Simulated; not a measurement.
The calculation used DFT PBE, scalar-relativistic, plane waves, PAW. All cells share a 420 eV cutoff and Γ-centred k meshes spaced at most about 0.3 Å⁻¹ (about 0.25 or finer for metals, 2π included). No spin polarisation in the final relaxations.

All energies are static (0 K, no zero-point motion). All come from trial cells, and lower structures may exist.

Question: Order these relaxed structures of Ti2Si3 by energy, lowest first, with the energy over the lowest of them.
A.

```cif
data_structure
_symmetry_space_group_name_H-M 'Pn-3m:1'
_symmetry_Int_Tables_number 224
_cell_length_a 5.8624
_cell_length_b 5.8624
_cell_length_c 5.8624
_cell_angle_alpha 90.000
_cell_angle_beta 90.000
_cell_angle_gamma 90.000
_cell_volume 201.48
loop_
_atom_site_label
_atom_site_type_symbol
_atom_site_symmetry_multiplicity
_atom_site_Wyckoff_symbol
_atom_site_fract_x
_atom_site_fract_y
_atom_site_fract_z
_atom_site_occupancy
Ti1 Ti 4 b 0.25000 0.25000 0.25000 1
Si1 Si 6 d 0.00000 0.50000 0.50000 1
```

B.

```cif
data_structure
_symmetry_space_group_name_H-M 'P4mm'
_symmetry_Int_Tables_number 99
_cell_length_a 4.1158
_cell_length_b 4.1158
_cell_length_c 5.3547
_cell_angle_alpha 90.000
_cell_angle_beta 90.000
_cell_angle_gamma 90.000
_cell_volume 90.71
loop_
_atom_site_label
_atom_site_type_symbol
_atom_site_symmetry_multiplicity
_atom_site_Wyckoff_symbol
_atom_site_fract_x
_atom_site_fract_y
_atom_site_fract_z
_atom_site_occupancy
Ti1 Ti 2 c 0.00000 0.50000 0.16447 1
Si1 Si 1 a 0.00000 0.00000 0.43842 1
Si2 Si 2 c 0.00000 0.50000 0.68499 1
```

C.

```cif
data_structure
_symmetry_space_group_name_H-M 'P-3m1'
_symmetry_Int_Tables_number 164
_cell_length_a 3.6180
_cell_length_b 3.6180
_cell_length_c 7.1877
_cell_angle_alpha 90.000
_cell_angle_beta 90.000
_cell_angle_gamma 120.000
_cell_volume 81.48
loop_
_atom_site_label
_atom_site_type_symbol
_atom_site_symmetry_multiplicity
_atom_site_Wyckoff_symbol
_atom_site_fract_x
_atom_site_fract_y
_atom_site_fract_z
_atom_site_occupancy
Ti1 Ti 2 d 0.66667 0.33333 0.80496 1
Si1 Si 2 d 0.66667 0.33333 0.42049 1
Si2 Si 1 a 0.00000 0.00000 0.00000 1
```

Answer: C (0 meV/atom), A (761 meV/atom), B (807 meV/atom). Forms: C La2O3 (A sesquioxide) type, P-3m1; A Pn-3m; B P4mm. Counting Si atoms around Ti (those within 1.25 times the shortest such distance or 1.15 times the sum of covalent radii, 1.27 where that leaves under three): C has Ti 7; A has Ti 6; B has Ti 4. C holds Si–Si nets (shortest 2.38 Å); B holds Si–Si nets (shortest 2.45 Å) (bonds between like non-metal atoms; other contacts aren't counted).

Cells relaxed within their symmetry can be saddle points. Some types were kept out of the candidates beforehand, so the set may lack a known form.

Cost: 3 of the runs behind this (PBE cell relaxation; inputs of 5 to 10 atoms) took 99 s to 3.1 min of wall time each, on one thread of Intel Xeon at 2.5 GHz (Skylake/Cascade Lake). Launch command: `dft run input.yaml --threads 1 --pin off --max-ram 2560MiB --backend cpu --events-out ev --progress --plain --runs-dir out`. The hosts were shared, and the program was a development build.
